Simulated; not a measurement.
Computed with DFT PBE, scalar-relativistic, plane waves, PAW. Settings: cutoff 420 eV, Γ-centred meshes spaced at most about 0.3 Å⁻¹, and about 0.25 Å⁻¹ or finer for metals (2π included), Gaussian smearing. No spin polarisation.

Each guess is relaxed in cell and atoms at zero pressure, on a coarse mesh first where it starts far from rest and then on a converged one. The steps can't lower the symmetry of the start, but it can rise. Energies are static (0 K, no zero-point motion).

Two unrelaxed guesses for CuRu₂:

A.

```yaml
crystal:
  lattice:
    - [3.31544, 0.00000, 0.00000]
    - [-1.65772, 2.87126, 0.00000]
    - [0.00000, 0.00000, 3.70488]
  atoms:
    - { symbol: Cu, position: [0.00000, 0.00000, 0.00000] }
    - { symbol: Ru, position: [0.33333, 0.66667, 0.50000] }
    - { symbol: Ru, position: [0.66667, 0.33333, 0.50000] }
```

B.

```yaml
crystal:
  lattice:
    - [0.00000, 3.42203, 3.42203]
    - [3.42203, 0.00000, 3.42203]
    - [3.42203, 3.42203, 0.00000]
  atoms:
    - { symbol: Cu, position: [0.50000, 0.50000, 0.50000] }
    - { symbol: Cu, position: [0.75000, 0.75000, 0.75000] }
    - { symbol: Ru, position: [0.12500, 0.12500, 0.12500] }
    - { symbol: Ru, position: [0.62500, 0.12500, 0.12500] }
    - { symbol: Ru, position: [0.12500, 0.62500, 0.12500] }
    - { symbol: Ru, position: [0.12500, 0.12500, 0.62500] }
```

Question: Where do they end, and which end is lower?

Answer: A ends lower, by 0.35 eV/atom. A: P6/mmm at 11.8 Å³/atom → P6/mmm at 13.8 Å³/atom; B: Fd-3m at 13.4 Å³/atom → Fd-3m (cubic Laves (C15) type) at 14.9 Å³/atom. Counting all near atoms (those within 1.25 times the shortest distance at each site; a plus sign parts nearer from farther groups), the end of A has Cu 14, Ru 11 and the end of B has Cu 16, Ru 6+6. End of A. Conventional cell: a = 4.296 Å, c = 2.584 Å. Cu has 2 Cu at 2.58 Å and 12 Ru at 2.80 Å; around Ru lie 5 Ru at 2.48–2.58 Å and 6 Cu at 2.80 Å. End of B. Conventional cell: a = 7.099 Å. Cu has 12 Ru at 2.94 Å and 4 Cu at 3.07 Å; Ru has 6 Ru at 2.51 Å and 6 Cu at 2.94 Å.

Ends held by symmetry can be saddle points. Neither end is the lowest form computed: that has space group P-6m2 (No. 187) and lies 46 meV/atom below the better end. Even the lowest of the cells shown lies +0.41 eV/atom against the elements. Some types were kept out of the candidates beforehand, so the set may lack a known form.
